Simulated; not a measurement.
**H started midway between two neighbours in rocksalt YN, 65 atoms, charge −1**

Level of theory: DFT, PBEsol, PAW, plane waves.

Command:

```sh
dft run in.yaml --threads 7 --pin off --max-ram 13300MiB --runs-dir r --events-out ev --progress --plain
```

The input less its lattice and atoms:

```yaml
crystal:
  symmetry: { detect: false }
kpoints:
  mp_grid: { grid: [1, 1, 1], shift: [0.25, 0.25, 0.25] }
hamiltonian:
  xc: pbesol
total_charge: -1
scf:
  occupations: { method: fermi_dirac, width: 0.01 }
relax:
  f_tol: 0.03
  max_steps: 80
  escape_saddle: false
  adjacent_minimum: "off"
output:
  forces: true
  eigenvalues: true
  populations: true
  charged_corrections: { epsilon: 20 }
```

Start:

```
N Y H
1.0
     9.71290    0.00000    0.00000
     0.00000    9.71290    0.00000
     0.00000    0.00000    9.71290
N Y H
32 32 1
Direct
  0.24919 0.99770 0.99669
  0.24994 0.00100 0.49820
  0.25346 0.50122 0.99967
  0.21763 0.49924 0.50022
  0.74732 0.99825 0.00030
  0.75076 0.00202 0.50211
  0.75313 0.49828 0.99938
  0.74662 0.50202 0.49994
  0.00288 0.24910 0.99989
  0.99887 0.25152 0.50141
  0.99902 0.75028 0.00000
  0.99939 0.75127 0.49968
  0.50027 0.25125 0.00481
  0.49976 0.24970 0.50029
  0.50253 0.74812 0.00180
  0.50097 0.75080 0.50228
  0.00025 0.99787 0.25181
  0.99755 0.99955 0.74874
  0.99648 0.49964 0.25186
  0.00244 0.50192 0.74615
  0.49930 0.00080 0.25090
  0.49958 0.99744 0.75048
  0.49895 0.49962 0.25139
  0.50009 0.50068 0.75093
  0.24971 0.25004 0.25241
  0.24975 0.25068 0.74960
  0.25019 0.74976 0.25000
  0.25023 0.75031 0.74957
  0.74947 0.24648 0.25122
  0.74986 0.24797 0.74995
  0.75177 0.74987 0.25034
  0.74674 0.74811 0.74968
  0.00003 0.00111 0.99835
  0.00068 0.99929 0.49712
  0.00155 0.49707 0.00390
  0.99861 0.50194 0.50104
  0.50087 0.99901 0.99412
  0.50137 0.00179 0.49822
  0.50398 0.49845 0.99596
  0.53203 0.49993 0.50552
  0.24848 0.25298 0.00100
  0.24932 0.25025 0.50030
  0.25080 0.75029 0.99872
  0.25012 0.75059 0.49929
  0.74925 0.24833 0.99555
  0.75450 0.25284 0.50178
  0.75346 0.74827 0.99883
  0.75038 0.75230 0.50188
  0.24905 0.99907 0.25185
  0.25111 0.00265 0.74863
  0.24974 0.50206 0.24609
  0.25581 0.50237 0.75406
  0.75139 0.00024 0.25365
  0.75012 0.00069 0.75065
  0.75219 0.50210 0.24654
  0.75261 0.50246 0.75001
  0.00125 0.24709 0.24695
  0.99980 0.25184 0.75116
  0.00021 0.74826 0.24799
  0.99637 0.74869 0.75069
  0.50124 0.25121 0.25080
  0.49846 0.24798 0.74916
  0.50242 0.75350 0.25244
  0.50357 0.75254 0.75025
  0.37669 0.49774 0.49973
```

Steps:

```tsv
step	energy less the first (eV)	largest force component (eV/Å)
start	0.000	10.105
1	-2.495	6.980
2	-3.530	3.156
3	-3.801	0.504
4	-3.901	1.013
5	-4.000	1.463
6	-4.133	0.109
7	-4.135	0.179
8	-4.140	0.019
```

A structure on the way, about -3.53 eV from the start:

```xyz
65
Lattice="9.7129 0.0000 0.0000 0.0000 9.7129 0.0000 0.0000 0.0000 9.7129" Properties=species:S:1:pos:R:3 pbc="T T T"
N     2.4161    9.7064    9.6962
N     2.4183    0.0078    4.8502
N     2.4373    4.8656    0.0022
N     2.3061    4.8639    4.8647
N     7.2675    9.7089    9.7120
N     7.2789    0.0134    4.8705
N     7.2981    4.8491    9.7102
N     7.3018    4.8733    4.8671
N     0.0168    2.4303    9.7107
N     9.7067    2.4421    4.8606
N     9.7087    7.2854    9.7078
N     9.7106    7.2956    4.8508
N     4.8610    2.4389    0.0140
N     4.8622    2.4513    4.8676
N     4.8716    7.2811    0.0040
N     4.8724    7.2792    4.8630
N     0.0019    9.7009    2.4386
N     9.6992    9.7082    7.2848
N     9.6971    4.8491    2.4289
N     0.0076    4.8598    7.2746
N     4.8524    9.7094    2.4443
N     4.8522    9.7027    7.2914
N     4.8618    4.8541    2.4579
N     4.8710    4.8482    7.2787
N     2.4300    2.4310    2.4391
N     2.4413    2.4338    7.2750
N     2.4393    7.2703    2.4321
N     2.4379    7.2745    7.2723
N     7.2964    2.4074    2.4331
N     7.2947    2.4178    7.2827
N     7.3029    7.2737    2.4305
N     7.2832    7.2650    7.2780
Y     0.0062    9.7096    9.7001
Y     0.0086    9.7093    4.8506
Y     0.0127    4.8460    0.0095
Y     0.0060    4.8658    4.8560
Y     4.8635    9.7046    9.7017
Y     4.8638    0.0147    4.8458
Y     4.8793    4.8540    9.7067
Y     5.1779    4.8615    4.8763
Y     2.4338    2.4279    0.0063
Y     2.4267    2.4033    4.8533
Y     2.4402    7.2962    9.7062
Y     2.4341    7.3214    4.8593
Y     7.2775    2.4091    9.7026
Y     7.3289    2.3992    4.8603
Y     7.2970    7.2889    0.0040
Y     7.3103    7.3355    4.8616
Y     2.4318    9.7110    2.4264
Y     2.4252    0.0082    7.2806
Y     2.4467    4.8685    2.3879
Y     2.4512    4.8744    7.3285
Y     7.2887    0.0076    2.4304
Y     7.2933    0.0097    7.2862
Y     7.3110    4.8617    2.3843
Y     7.3255    4.8669    7.3272
Y     0.0011    2.4177    2.4227
Y     0.0067    2.4375    7.2857
Y     9.7126    7.2853    2.4206
Y     9.7115    7.2854    7.2874
Y     4.8660    2.4403    2.4346
Y     4.8505    2.4238    7.2783
Y     4.8685    7.2950    2.4347
Y     4.8704    7.2979    7.2840
H     3.2696    4.8309    4.8396
```

End:

```
N Y H
1.0
     9.71290    0.00000    0.00000
     0.00000    9.71290    0.00000
     0.00000    0.00000    9.71290
N Y H
32 32 1
Cartesian
  2.4176 0.0196 0.0194
  2.4130 0.0055 4.8811
  2.4130 4.8813 0.0058
  2.3844 4.8953 4.8966
  7.2742 0.0219 0.0216
  7.2741 0.0186 4.8779
  7.2741 4.8781 0.0187
  7.2895 4.8776 4.8779
  0.0114 2.4491 9.7125
  0.0176 2.4411 4.8579
  0.0114 7.3062 9.7057
  0.0285 7.2938 4.8496
  4.8639 2.4541 0.0052
  4.8581 2.4661 4.8664
  4.8677 7.3083 9.7111
  4.8829 7.3082 4.8551
  0.0127 0.0006 2.4481
  0.0128 9.7066 7.3053
  0.0192 4.8590 2.4402
  0.0300 4.8505 7.2925
  4.8654 0.0064 2.4529
  4.8691 9.7122 7.3071
  4.8598 4.8676 2.4648
  4.8842 4.8562 7.3070
  2.4584 2.4355 2.4353
  2.4656 2.4181 7.2777
  2.4656 7.2783 2.4179
  2.4748 7.2674 7.2674
  7.3189 2.4311 2.4311
  7.3246 2.4285 7.2828
  7.3245 7.2828 2.4284
  7.3309 7.2833 7.2832
  0.0121 0.0080 0.0076
  0.0029 9.7084 4.8642
  0.0029 4.8647 9.7081
  9.6948 4.8567 4.8565
  4.8767 0.0123 0.0119
  4.8844 0.0036 4.8634
  4.8844 4.8638 0.0034
  4.9892 4.8928 4.8926
  2.4407 2.4264 0.0091
  2.4106 2.3249 4.8972
  2.4409 7.3088 9.7129
  2.4502 7.3248 4.8607
  7.2928 2.4342 0.0166
  7.3015 2.4244 4.8693
  7.2975 7.2990 0.0133
  7.3104 7.3093 4.8701
  2.4405 0.0097 2.4256
  2.4406 0.0006 7.3081
  2.4101 4.8980 2.3245
  2.4501 4.8613 7.3242
  7.2925 0.0173 2.4335
  7.2973 0.0139 7.2984
  7.3012 4.8700 2.4238
  7.3101 4.8708 7.3088
  0.0069 2.4379 2.4373
  0.0022 2.4330 7.3026
  0.0021 7.3031 2.4324
  0.0120 7.2934 7.2930
  4.8463 2.4586 2.4579
  4.8657 2.4379 7.2964
  4.8656 7.2967 2.4374
  4.8733 7.3010 7.3005
  3.0157 4.3029 4.3032
```

Self-consistency was reached.

Time: 110 s of wall time on 7 threads of a Neoverse-V2 processor, on a host shared with other runs; peak host memory 2 GiB.

Task: How much energy did the relaxation gain, and which atom moved most?

Result: 4.14 eV in 8 steps, from a start with small random displacements (neighbours that lie too close to an added atom are first pushed off); atom 65 (H) moved 1.00 Å, the median atom 0.04 Å (drift of the whole cell removed).

The run had no spin, and a state with a moment may lie lower. The one k point has no symmetry partners, which can distort the end along one axis.
